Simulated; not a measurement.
An added O started as a split pair with an O atom in rocksalt MgO, 65 atoms, charge −2

All numbers come from an electronic-structure code (PAW, plane waves, no spin–orbit coupling) at the single k point (¼, ¼, ¼) without its symmetry partners. The atoms were relaxed with PBEsol in a fixed cell; other functionals are single points on those atoms unless said otherwise. The valence top and gap of the host come from its small cell on a dense mesh, with the band extrema sought between the mesh points, lined up by the mean potential, PBEsol gap 4.62 eV, HSE06 gap 6.46 eV. The charge correction uses an assumed dielectric constant of 9.8.

Cell: a = 8.429 Å, b = 8.429 Å, c = 8.429 Å, α = 90.00°, β = 90.00°, γ = 90.00°.

Nearest atoms after relaxation, from the placed atom (for vacancies from the middle of the vacant sites): Mg at 1.84 Å, Mg at 1.84 Å, Mg at 1.84 Å, Mg at 1.84 Å, O at 2.29 Å, O at 2.29 Å, O at 2.29 Å, O at 2.29 Å.

Chemical potentials μ are those of reference phases of the elements at zero temperature by the same functional (the usual solids, diamond for C, grey Sn, and the molecules H2, N2, O2, F2, Cl2, Br2 and S8).

| functional | E(defect) − E(host) − Σ nμ + q·E_VBM (eV) | monopole (eV) | alignment (eV) | formation energy at E_F = VBM (eV) | moment (μB) | wall time, shared host |
| --- | --- | --- | --- | --- | --- | --- |
| PBEsol | 9.43 | 0.99 | 0.13 | 10.55 | 0 (no spin) | 11 s on NVIDIA GB300 (relaxation) |
| HSE06 | 11.82 | 0.99 | 0.13 | 12.94 | 0 (no spin) | 15 s on NVIDIA GB300 |

(1) How does the monopole term follow by hand for this cubic cell?

HSE06 one-electron levels near the gap (the ten most localised at most), from the host's valence top, not corrected for the charge's images:

```
level (eV)  spin  filling  atoms sharing it  element of the atom with most weight
     -0.12  both     2.00              10.0                                     O
     -0.12  both     2.00              10.6                                     O
     -0.04  both     2.00              10.0                                     O
      0.07  both     2.00              15.0                                     O
      0.07  both     2.00              15.2                                     O
      0.12  both     2.00              10.2                                     O
      0.64  both     2.00               9.3                                     O
      2.41  both     2.00               3.5                                     O
      2.44  both     2.00               3.8                                     O
      2.46  both     2.00               3.7                                     O
```

All elements are taken at their own reference at once; growth conditions shift these energies, within the limits that competing phases set.

One k point and a cell of this size can leave errors of several tenths of an eV in such numbers.

Answers

(1) q²·α·e²/(4πε₀)/(2εL) with the Madelung constant α = 2.837 and e²/4πε₀ = 14.40 eV·Å: 4 × 2.837 × 14.40 / (2 × 9.8 × 8.429) = 0.99 eV.
